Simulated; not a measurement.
# Migration barriers of anion vacancies in zincblende crystals

Calculated with an electronic-structure code (density functional theory, PAW, plane waves); no spin–orbit coupling unless a column names it. Nudged elastic band with a climbing image, PBEsol, fixed supercells of 63 atoms, the single k point (¼, ¼, ¼) without its symmetry partners, no charge corrections. The last column is HSE06 on the PBEsol first end and highest image.

```csv
crystal,atom that jumps,cell charge,moment (μB),jump of the moving atom (Å),barrier forward (eV),barrier back (eV),HSE06 forward (eV)
AlAs,As,0,1.0,3.78,1.99,1.99,–
AlN,N,+3,0 (no spin),3.11,2.67,2.67,2.97
AlP,P,0,1.0,3.66,2.16,2.17,2.48
BP,P,+3,0 (no spin),3.14,3.41,3.41,–
BeSe,Se,+2,0 (no spin),3.66,2.21,2.21,2.40
CdS,S,0,0 (no spin),3.89,?,?,?
InAs,As,0,1.0,4.11,1.83,1.83,–
InP,P,0,1.0,3.99,1.98,1.98,–
MgS,S,0,0 (no spin),3.86,2.35,2.35,2.82
ZnS,S,+2,0 (no spin),3.84,1.73,1.73,1.70
```

Q: Estimate the barrier for the jump of S in CdS (anion vacancy, charge 0).

A: The run gave 1.91 eV forward and 1.91 eV back, HSE06 2.48 eV forward.

Q: With an assumed attempt frequency of 10¹³ per second, and taking the larger of each row's two barriers, how often does the easiest jump occur at 300 K and at 1000 K?

A: S in ZnS (q = +2), 1.73 eV: 10¹³·exp(−1.73/0.02585) ≈ 9e-17 and 10¹³·exp(−1.73/0.08617) ≈ 2e+04 per second.

Each band follows one chosen jump, which needn't be the easiest path. The one k point singles out an axis, so ends can be distorted along it. These are migration barriers alone; diffusion also needs the defect to form.

Among the neutral III–V vacancies, the barrier falls when In replaces Al and when As replaces P, from 2.16 eV in AlP to 1.83 eV in InAs, even though the jump gets longer. The migrating anion must break bonds to its cations and squeeze through the lattice, and both probably cost less where bonds are longer and softer. Jump length alone doesn't set the barrier: AlN and BP have similar jumps and the same charge, yet BP is much higher, which suggests a cost for distorting its stiff, strongly directional covalent bonds.

HSE06 raises every barrier it was applied to except that of ZnS, and most strongly in neutral MgS and CdS, perhaps because the two electrons left in the vacancy are described differently along the path. The ZnS vacancy is practically immobile at room temperature but mobile at 1000 K. Its low barrier can't be credited to Zn alone, since the other sulfides were computed with filled rather than emptied vacancy states.

Cost: 10 timed runs behind this (PBEsol path search; inputs of 63 atoms) took 19 s to 4.9 min of wall time each (median 45 s), on one NVIDIA GB200 or GB300 or H100 GPU, with 4 to 8 threads of AMD EPYC 7R13 or Arm Neoverse V2. Launch command of the longest: `dft run in.yaml --threads 4 --pin off --max-ram 61750MiB --runs-dir r --events-out ev --progress --plain --backend cuda --devices 0, --max-vram 37GiB`. The hosts were shared, and the program was a development build.
